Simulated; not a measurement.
Single point with r2SCAN, no spin polarisation. Cutoff 500 eV, PAW datasets, 9×9×9 Γ-centred k mesh, fermi-dirac filling (width 0.1 eV).

Computed maps in the lattice plane spanned by b (left to right, 3.94 Å, 12 points from zero) and c (bottom to top, 3.94 Å, 12 points from zero), 90° apart, at height 0.500 along a. The fields are smooth PAW ones with compensation charges, not the true ones near nuclei.

Valence density. Digits on a logarithmic scale: 0 up to 0.03 e/Å³, each further digit a factor of 1.6, 9 from 1.3 e/Å³ up:
```
444699999644
444579997544
665567776556
997678987679
999789998799
999799999799
999789998799
997678987679
665567776556
444579997544
444699999644
444699999644
```

ELF. Ten even steps from '0' (0.04) to '9' (0.91):
```
222137873122
223112421132
111222222211
431268886213
872287578227
984285058248
872287578227
431268886213
111222222211
223112421132
222137873122
222148984122
```

Problem. The cell is Mn3GaN. Which atoms lie within 0.2 Å of this plane, and where (fractions of b and c)?

Solution. Mn at (0.00, 0.50), Mn at (0.50, 0.00), N at (0.50, 0.50). The whole cell:
```
Ga Mn N
1.0
     3.94423    0.00000    0.00000
     0.00000    3.94423    0.00000
     0.00000    0.00000    3.94423
Ga Mn N
1 3 1
Direct
  0.00000 0.00000 0.00000
  0.00000 0.50000 0.50000
  0.50000 0.00000 0.50000
  0.50000 0.50000 0.00000
  0.50000 0.50000 0.50000
```

Origin: a known structure type with other elements, at an estimated volume, so it need not be a known compound. Caveats: no spin polarisation, so a magnetic state may lie lower; atoms or cell far from equilibrium.

Run time: the run behind this (5 atoms in its input) needed 66 s on one thread (processor not recorded). The program was a development build.
